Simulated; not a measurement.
## Nb3Te8Mo and its competing phases

Computed with DFT PBE, scalar-relativistic, plane waves, PAW. Settings: cutoff 420 eV, Γ-centred meshes spaced at most about 0.3 Å⁻¹, and about 0.25 Å⁻¹ or finer for metals (2π included), Gaussian smearing. No spin polarisation.

Formation energies are uncorrected and refer to the elements' standard structures at the same level.

Temperature and zero-point effects are left out. No dispersion correction is applied, so the spacing and binding between layers, chains or molecules are poorly described (Nb3Te8Mo P-3m1, Te2Mo P6_3/mmc, NbTe2 C2/m). These runs have no spin–orbit coupling, which can matter for Te. The reference form of Te is held partly by dispersion forces, which this level lacks.

The competitors are the elements and 10 reference phases of this chemical system (from databases or known types, among them Nb2Te3, Nb3Te, Nb3Te4, Nb5Te4, NbTe, NbTe2, NbTe4, Te2Mo), relaxed at the same level; other known phases may be missing.

The candidate was reached from: Nb/Mo ordered on a cell of NbTe2.

```
Nb Te Mo
1.0
     3.64597    0.00000    0.00000
    -1.82299    3.15750    0.00000
     0.00000    0.00000   29.92668
Nb Te Mo
3 8 1
Direct
  0.00000 0.00000 0.74804
  0.00000 0.00000 0.25196
  0.00000 0.00000 0.50000
  0.66667 0.33333 0.94007
  0.66667 0.33333 0.18967
  0.66667 0.33333 0.43787
  0.66667 0.33333 0.68603
  0.33333 0.66667 0.81033
  0.33333 0.66667 0.05993
  0.33333 0.66667 0.31397
  0.33333 0.66667 0.56213
  0.00000 0.00000 0.00000
```

The lowest competing mixture at this composition:

```tsv
phase	space group	source	share of atoms	ΔE_f (eV/atom)
Te2Mo	P6_3/mmc (No. 194)	Materials Project	0.2500	-0.267
NbTe2	C2/m (No. 12)	COD	0.7500	-0.462
```

Task: What are the hull's energy here, the candidate's formation energy and its margin?

Result: The hull lies at -0.413 eV/atom, the weighted sum of the last column. The candidate has -0.336 eV/atom, which is 77 meV/atom above it (78 meV/atom from unrounded values). The candidate matches no cell in the subsets of the Crystallography Open Database and the Materials Project at hand. It is metastable at best. Whether it is a true minimum wasn't tested by phonons.
